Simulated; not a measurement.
## SnS: Quadrupolar parameters

The cell is a Materials Project structure (computed, not necessarily an observed phase) whose atoms were relaxed with PBE, the cell held.

```cif
data_SnS
_symmetry_space_group_name_H-M 'Pnma'
_symmetry_Int_Tables_number 62
_cell_length_a 11.3920
_cell_length_b 3.9569
_cell_length_c 4.5328
_cell_angle_alpha 90.000
_cell_angle_beta 90.000
_cell_angle_gamma 90.000
loop_
_atom_site_label
_atom_site_type_symbol
_atom_site_symmetry_multiplicity
_atom_site_Wyckoff_symbol
_atom_site_fract_x
_atom_site_fract_y
_atom_site_fract_z
Sn Sn 4 c 0.6204 0.2500 0.3629
S S 4 c 0.3503 0.2500 0.0244
```

One atom of each set is listed.

All values are calculated (DFT, r2SCAN, plane waves and PAW, scalar-relativistic, 500 eV cutoff, Γ-centred 3×8×7 k-points, Fermi–Dirac smearing 0.01 eV), not measured.

V_zz is the principal component of the electric field gradient with the largest magnitude, η = (V_xx − V_yy)/V_zz and C_Q = eQV_zz/h. ν_Q = 3|C_Q|/[2I(2I − 1)].

³³S: I = 3/2, Q = -69.40 mb. Quadrupole moments are those of Pyykkö's year-2017 table.

```
site  atoms     first shell  C_Q (MHz)     η  ν_Q (MHz)
   S      4  3 Sn at 2.67 Å       6.72  0.08       3.36
```

At S V_zz stands upright on the plane through its three neighbours (within 12°).

Sn has no stable isotope with a ground-state quadrupole moment in the table, so these sites are left out.

Without spin–orbit coupling (the program notes it for Sn) the gradients can shift by some per cent, and by up to a factor of two, as the program warns.

The run took 2.5 min of wall time (2.5 min of CPU time) and 1 GiB at its peak, on 1 thread of Arm Neoverse N1 (aarch64; 36 cores open to the job, memory cap 3.0 GiB, no GPU), a shared host with a load of 0.9 a core.
